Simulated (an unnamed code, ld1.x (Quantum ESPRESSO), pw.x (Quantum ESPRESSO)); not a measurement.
# Equation-of-state test of one TM potential (gold)

ld1.x (Quantum ESPRESSO) 7.5 input, shortened:

```
&input
   title='Au', zed=79., rel=1, dft='PBESOL', iswitch=3,
   config='[Xe] 4f14 5d10 6s1 6p0'
 /
 &inputp
   pseudotype=2, tm=.true., lloc=2,
   nlcc=.true., rcore=1.05
 /
3
6S  1  0   1.00   0.00  1.70  1.70  0.0
6P  2  1   0.00   0.00  3.85  3.85  0.0
5D  3  2  10.00   0.00  2.30  2.30  0.0
 &test
   configts(1)='5d10 6s1 6p0'
 /
```

Crystal test: diamond Au in pw.x 7.5, no spin, 8³ k-points, Fermi–Dirac smearing 0.01 Ry, cutoffs 85/340 Ry. The reference is all-electron LAPW (unnamed code) with the same functional, mesh and smearing; V0 and B0 come from Birch–Murnaghan fits to the pressures at five volumes. Errors are pseudo minus all-electron; Δ is the rms difference of the E(V) curves that follow from these fits, minima aligned, over ±6 % about the mean V0. Mesh and smearing are coarse, so the numbers serve the comparison and aren't converged zero-temperature values; the lattice is a test structure that the element need not adopt.

| V (Å³/atom) | P all-electron (GPa) | P pseudo (GPa) |
| --- | --- | --- |
| 25.927 | 4.12 | -32.17 |
| 26.610 | 1.88 | -32.66 |
| 27.292 | 0.00 | -32.97 |
| 27.974 | -1.58 | -33.04 |
| 28.657 | -2.91 | -32.95 |

All-electron: a0 = 6.022 Å (V0 = 27.29 Å³/atom), B0 = 69.0 GPa.

Pseudopotential: mean pressure error (GPa): -33.06. The pressure does not cross zero within the volumes sampled, so no fit is given. The largest radius (3.85 bohr) exceeds half the bond length (2.46 bohr), so the spheres overlap, which is one possible source of error among others. This is a poor potential for the solid. The pseudo pressure rises with volume over part of the range, a mechanical instability. Note: ghost states, extra bound levels that the all-electron valence spectrum of the same l lacks: s at -42.0 eV, p at -4.7 eV. A true bound ghost makes a file unfit for plane-wave use. Atomic configuration tests: 1 of 7 tests not solved or not reliable.

**Question.** At the middle volume, how do free energy and pressure move when the wave cutoff is lowered (ecutrho kept at four times it)?

**Answer.**

```tsv
cutoff (Ry)	shift of F (meV/atom)	shift of P (GPa)
38	+855.4	-7.01
51	+136.5	-6.15
68	+36.4	-0.93
```

The run at the middle volume (29 k-points, 12 iterations) took about 29 s on one core of a shared host (Intel(R) Xeon(R) 6975P-C, 192 threads, 378 GiB, load 48).
